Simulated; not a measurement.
Theory: DFT PBE, scalar-relativistic, plane waves, PAW. All cells share a 420 eV cutoff and Γ-centred k meshes spaced at most about 0.3 Å⁻¹ (about 0.25 or finer for metals, 2π included). Spin is collinear in cells that carry moments; the others ran without spin or lost their moments.

All energies are static (0 K, no zero-point motion).

**Question.** Which of these relaxed structures of YF4 is the lowest in energy?
1.
(no moments)
```
CELL_PARAMETERS angstrom
0.00000 4.57196 4.57196
4.57196 0.00000 4.57196
4.57196 4.57196 0.00000
ATOMIC_POSITIONS crystal
Y 0.75000 0.75000 0.75000
F 0.14050 0.61984 0.61984
F 0.61984 0.14050 0.61984
F 0.61984 0.61984 0.14050
F 0.61984 0.61984 0.61984
```

2.
(parallel moments up to 0.5 μB)
```
CELL_PARAMETERS angstrom
-2.16861 2.16861 4.63628
2.16861 -2.16861 4.63628
2.16861 2.16861 -4.63628
ATOMIC_POSITIONS crystal
Y 0.00000 0.00000 0.00000
F 0.50000 0.00000 0.50000
F 0.00000 0.50000 0.50000
F 0.24181 0.24181 0.00000
F 0.75819 0.75819 0.00000
```

3.
(parallel moments up to 0.5 μB)
```
CELL_PARAMETERS angstrom
3.12973 -4.69272 0.00000
3.12973 4.69272 0.00000
0.00000 0.00000 3.52500
ATOMIC_POSITIONS crystal
Y 0.00000 0.00000 0.00000
F 0.13995 0.86005 0.50000
F 0.86005 0.13995 0.50000
F 0.34828 0.34828 0.00000
F 0.65172 0.65172 0.00000
```

**Answer.** 2. The next of these, cell 3, lies 83 meV/atom higher. Forms: cell 2 I4/mmm; cell 3 Cmmm; cell 1 F-43m. Counting F atoms around Y (those within 1.25 times the shortest such distance or 1.15 times the sum of covalent radii): cell 2 has Y 6; cell 3 has Y 6; cell 1 has Y 4. All come from invented guesses. The lowest form computed isn't among them: it has space group Im-3m (No. 229), 14.6 Å³/atom and lies 94 meV/atom below the best shown.

Weakly bound directions are ill-defined at this level, which has no dispersion term (I4/mmm, Cmmm, F-43m), and this can change margins and order among such cells. In F-43m an odd number of electrons in the primitive cell allows no gap without spin; a larger cell or a magnetic state could open one. A magnetic state wasn't ruled out in cells without spin, among them F-43m. Another magnetic order may lie lower. Cells relaxed within their symmetry can be saddle points. Some structure types and database cells were kept out of the candidates from the start, so a known form may be missing.
